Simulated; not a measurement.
## Energy ranking of Li₂Sm structures

Method: DFT PBE, scalar-relativistic, plane waves, PAW, and for the lanthanide a 4f-in-core norm-conserving potential. Settings: cutoff 690 eV, Γ-centred meshes spaced at most about 0.3 Å⁻¹, and about 0.25 Å⁻¹ or finer for metals (2π included), Gaussian smearing. No spin polarisation.

Energies over the elements count from the elements' standard structures at the same level, with no fitted energy shifts.

All energies are static (0 K, no zero-point motion). The comparison covers the computed candidates alone. For metals, differences of a few meV/atom aren't resolved.

Invented guesses were relaxed alike, and ends that match in structure were merged. ΔE counts from the first row. Coordination counts all near atoms (those within 1.25 times the shortest distance at each site; a plus sign parts nearer from farther groups; a slash parts the counts of unlike sites). The ends were matched against large subsets of the Crystallography Open Database and the Materials Project, so a missing match doesn't prove that a structure is unreported.

```
#           reached from       type and space group  atoms  Å³/atom         coordination  ΔE (meV/atom)  gap on mesh (eV)  in databases
1     TiSe2 type (P-3m1)            P-3m1 (No. 164)      3     26.1         Li 12, Sm 12              0              0.00      no match
2            random cell             R-3m (No. 166)      3     26.3         Li 12, Sm 12              4              0.00      no match
3     SmB2 type (P6/mmm)           P6/mmm (No. 191)      3     24.7        Li 3+8, Sm 14             32              0.00      no match
4  SiNi2 type (P6_3/mmc)  Ni2In, P6_3/mmc (No. 194)      6     25.4  Li 5+6/2+12, Sm 5+6            141              0.00      no match
5      CrH2 type (Fm-3m)  fluorite, Fm-3m (No. 225)      3     31.5         Li 4+6, Sm 8            649              0.00      no match
```

The first two are tied within the noise. The first: Space group P-3m1 (No. 164), trigonal, a = 3.375 Å, c = 7.931 Å. Around Li lie 3 Li at 3.10 Å, 6 Li at 3.38 Å and 3 Sm at 3.38 Å; around Sm lie 6 Sm at 3.38 Å and 6 Li at 3.38 Å. Its energy over the elements is +0.11 eV/atom. A positive value: parting into the elements would lower its energy. An observed structure of this formula, if there is one, may be missing.

```
Li Sm
1.0
     3.37541    0.00000    0.00000
    -1.68771    2.92319    0.00000
     0.00000    0.00000    7.93097
Li Sm
2 1
Direct
  0.33333 0.66667 0.34802
  0.66667 0.33333 0.65197
  0.00000 0.00000 0.00000
```

The second: Space group R-3m (No. 166), trigonal, a = 3.370 Å, c = 24.062 Å. Li has 3 Li at 3.15 Å, 6 Li at 3.37 Å and 3 Sm at 3.39 Å; Sm is surrounded by 6 Sm at 3.37 Å and 6 Li at 3.39 Å. Counting all near atoms, the first and the second both have Li 12, Sm 12. Cells relaxed within their symmetry can be saddle points. Some candidate types were left out of the draw beforehand, so a known form may be missing.

The lanthanide is trivalent by construction, without f bands, f moments or other valences. The reference runs of the other elements, and any phases without the lanthanide, used 420 eV, which shifts energies against them by under 10 meV/atom. The lanthanide's reference is the lowest of its hcp, dhcp and fcc cells.
